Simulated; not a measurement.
**Collinear states of TiCl2**

Computed with DFT PBE+U, scalar-relativistic, plane waves, PAW.

```cif
data_structure
_symmetry_space_group_name_H-M 'P 1'
_symmetry_Int_Tables_number 1
_cell_length_a 6.0385
_cell_length_b 6.0385
_cell_length_c 3.6255
_cell_angle_alpha 90.000
_cell_angle_beta 90.000
_cell_angle_gamma 90.000
_cell_volume 132.20
loop_
_atom_site_label
_atom_site_type_symbol
_atom_site_fract_x
_atom_site_fract_y
_atom_site_fract_z
_atom_site_occupancy
Ti1 Ti 0.00000 0.00000 0.00000 1
Ti2 Ti 0.50000 0.50000 0.50000 1
Cl1 Cl 0.29609 0.29609 0.00000 1
Cl2 Cl 0.70391 0.70391 0.00000 1
Cl3 Cl 0.79609 0.20391 0.50000 1
Cl4 Cl 0.20391 0.79609 0.50000 1
```

```
plane-wave cutoff                                : 420 eV
Γ-centred k-mesh                                 : 6×6×10
occupation rule                                  : Gaussian smearing, 0.05 eV
U_eff on Löwdin-orthogonalised atomic d orbitals : Ti 1 eV
list of starting moments (μB, in atom order)     : 1 1 0 0 0 0
check for lower electronic states after the SCF  : on
```

All runs keep this geometry, which isn't relaxed for the lowest state (largest force there 0.049 eV/Å, pressure 2.5 GPa) and needn't be a stable compound; relaxing each order can shift differences of a few meV. Signs run over the atoms with starting moments. Site moments are spin moments in atom-centred spheres that scale with the neighbour distance. The states are those that the runs reached from these starts; a lower one can exist.

Starts tried: ferromagnetic; antiferromagnetic in the cell, signs +-. Which state comes out lowest, and what are the moments?

The lowest state is ferromagnetic, reached from the start “ferromagnetic”, with site moments (μB) Ti +1.51 (×2).

```json
{"start": "ferromagnetic", "ends": "ferromagnetic", "energy above lowest (meV/atom)": "0.00", "site moments (μB)": "Ti +1.51 (×2)", "gap on mesh (eV)": "0.15", "P (GPa)": "2.5"}
{"start": "antiferromagnetic in the cell, signs +-", "ends": "antiferromagnetic", "energy above lowest (meV/atom)": "19.2", "site moments (μB)": "Ti +1.45, Ti -1.45", "gap on mesh (eV)": "0.35", "P (GPa)": "3.0"}
```

Cost: 2 runs of about 14 core-minutes in all, on Arm Neoverse V1 (shared hosts).